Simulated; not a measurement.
An input:

```yaml
crystal:
  lattice:
    - [4.3935159547, 0.0, 0.0]
    - [-2.1967579773, 3.8048964287, 0.0]
    - [0.0, 0.0, 2.7323531267]
  atoms:
    - { symbol: Ti, position: [0.0, 1.0, 0.0] }
    - { symbol: Ti, position: [0.3333333333, 0.6666666667, 0.5] }
    - { symbol: Ti, position: [0.6666666667, 0.3333333333, 0.5] }
hamiltonian:
  xc: lda
  pseudopotentials:
    kind: paw
    paw:
      Ti: "pseudopotentials/Ti.paw"
basis:
  ecutwfc: 420
  fft_grid_basis: typed
kpoints:
  mp_grid: { grid: [9, 9, 13], shift: [0, 0, 0] }
magnetization:
  spin_polarized: false
scf:
  occupations: { method: fermi_dirac, width: 0.1 }
  lower_state_search: "off"
output:
  stress: true
  write_density: true
  write_potential: true
  elf: true
  volumetric_format: npy
```

Terminal output

```
Warning: the record states the generating functional pbe (its physics header spells it `PBE`), which answers neither for hamiltonian.xc's functional nor for the lda family's — results may be inconsistent (PPs are generated against a specific XC)
Engine: dft, aarch64-unknown-linux-gnu
Pseudopotentials: kind: paw
Pseudopotential: Ti, paw, valence charge 12, recommended cutoff 420 eV (normal) 
Functional definition: SPW92
  exchange = slater_x
  correlation = pw_c
Crystal: 3 atoms, lattice volume = 45.676 Å³
Basis set: ecut = 420 eV, 915 PW (Γ)
Bands: 22, of which v1, the nominal top of the filled ones, is band 18 counted from 1 (17 counted from 0)
Symmetry: 24 space group operations
Space group: P6/mmm (ITA 191), of the structure as read, at distance tolerance 3.6e-5 Å
k-points: 84 of 1053
Non-local potential: Ti, projectors of the file, l = 0: 3, l = 1: 2, l = 2: 3, l = 3: 1
PAW form: soft (Blöchl's): semilocal exchange-correlation on the pseudo side does not see the compensation charge
PAW frozen core: Ti, regenerated for the run's functional, and the local potential with it (the file was generated under x = pbe(κ = 0.804, μ = 0.2195149727645171), c = pbe(β = 0.06672455060314922))
PAW one-centre angular grid: Ti, 590 points (default); XC on 64 Gauss nodes
Initial density: superposition of atomic densities (neutral atoms: chi_scale 0, normalization atom), corrected by the library's trained network
Initial wavefunctions: pseudopotential atomic-orbital guess
Functional: x = slater, c = lda
SCF iter   1: F=—  HF=-7351.005403 eV  |F-HF|=—  |Δ(HF+E_count)|=         —  Δρ=1.02e-2  dr2=3.72e-2  ethr=1.77e-3  ⟨swp⟩=4.1  Hψ=6405  notcnv=0
SCF iter   2: F=—  HF=-7350.995547 eV  |F-HF|=—  |Δ(HF+E_count)|=   9.86e-3  Δρ=5.04e-3  dr2=1.07e-2  ethr=1.03e-4  ⟨swp⟩=1.1  Hψ=2532  notcnv=0
SCF iter   3: F=—  HF=-7350.992000 eV  |F-HF|=—  |Δ(HF+E_count)|=   3.55e-3  Δρ=6.57e-4  dr2=2.42e-4  ethr=2.98e-5  ⟨swp⟩=2.1  Hψ=2536  notcnv=0
SCF iter   4: F=—  HF=-7350.991989 eV  |F-HF|=—  |Δ(HF+E_count)|=   1.14e-5  Δρ=2.15e-4  dr2=4.30e-5  ethr=6.73e-7  ⟨swp⟩=2.0  Hψ=2406  notcnv=0
SCF iter   5: F=—  HF=-7350.991985 eV  |F-HF|=—  |Δ(HF+E_count)|=   3.83e-6  Δρ=9.15e-5  dr2=7.97e-6  ethr=1.19e-7  ⟨swp⟩=1.2  Hψ=1865  notcnv=0
SCF iter   6: F=—  HF=-7350.991983 eV  |F-HF|=—  |Δ(HF+E_count)|=   1.23e-6  Δρ=1.95e-5  dr2=3.87e-7  ethr=2.21e-8  ⟨swp⟩=2.1  Hψ=2207  notcnv=0
SCF iter   7: F=-7350.991983 eV  HF=-7350.991983 eV  |F-HF|=2.62e-9  |Δ(HF+E_count)|=   4.94e-8  Δρ=2.18e-6  dr2=3.47e-9  ethr=2.78e-10  ⟨swp⟩=6.7  Hψ=9494  notcnv=0
SCF 1 converged in 7 iterations: F = -7350.991983 eV  dr2 = 3.47e-9
SCF converged after 7 iterations
Free energy (F): -7350.991983 eV
Harris-Foulkes:  -7350.991983 eV  (|F-HF|=2.62e-9)
Internal energy: -7350.895789 eV  (E = F + TS)
E sigma→0 (E₀):  -7350.943886 eV
Entropy (-TS):   -0.096195 eV (-32.065 meV/atom)
Fermi energy:    15.103715 eV
--- Per-component energies (eV) ---
  E_band       = -394.074005
  E_kinetic    = 827.351701
  E_local      = -2242.335615  (includes V_loc(G=0)·N_el)
  E_nonlocal   = 37.673749
  E_hartree    = 935.230215
  E_xc         = -293.088843
  E_vxc        = -368.998922  (∫ρ·V_xc dr)
  E_paw        = -2998.965728  (= ΣΔE_a)
  E_vpaw       = -518.225512  (= ΣTr[D̂ρ^β])
  E_aug_tail   = 0.000311  (compensation charges beyond the density's cutoff)
  E_ewald      = -3617.739430
  E_core_change = 0.977851  (= ΣΔE_core)
  E_smearing   = -0.096195  (= −TS)
  E_closure    = 0.000000  (closes the sum)
  Σ components = -7350.991983   (vs F -7350.991983, Δ=0.00e0)
--- Stress (GPa, compression-positive) ---
        5.421730       0.000000      -0.000000
        0.000000       5.421730      -0.000000
       -0.000000      -0.000000       5.819673
  P = ⅓ Tr σ = 5.5544 GPa (55.544 kbar)
--- Band table (eV; the first three rows and the last of 84) ---
  k-point 0: bands = ["-40.9204", "-40.6652", "-40.4263", "-17.6041", "-17.6041", "-17.5971", "-17.5971", "-17.1080", "-16.8509", "-16.7518", "-16.7171", "-16.7171", "8.9066", "12.8205", "14.4312", "14.4312", "14.5336", "14.5336", "15.1347", "15.8726", "16.5419", "16.5419"]
  k-point 1: bands = ["-40.9131", "-40.6625", "-40.4216", "-17.5987", "-17.5987", "-17.5879", "-17.5879", "-17.1431", "-16.8941", "-16.7869", "-16.7188", "-16.7188", "9.0564", "12.9478", "14.3051", "14.3051", "14.4473", "14.4473", "15.3368", "16.0047", "16.4840", "16.4840"]
  k-point 2: bands = ["-40.8926", "-40.6550", "-40.4085", "-17.5838", "-17.5838", "-17.5620", "-17.5620", "-17.2389", "-17.0135", "-16.8837", "-16.7236", "-16.7236", "9.4893", "13.2874", "13.9730", "13.9730", "14.2177", "14.2177", "15.9235", "16.3971", "16.4231", "16.4231"]
  k-point 83: bands = ["-40.7827", "-40.4873", "-40.4873", "-17.9075", "-17.6488", "-17.6488", "-17.3557", "-17.2545", "-17.2545", "-17.1332", "-17.1332", "-16.6431", "12.1112", "13.5715", "13.5715", "13.9664", "13.9664", "13.9914", "15.6519", "15.6519", "16.1182", "16.1182"]
```

Timing: the run behind this (3 atoms in its input) took 3.5 s (wall time) on 2 threads (processor not recorded). The program was a development build.
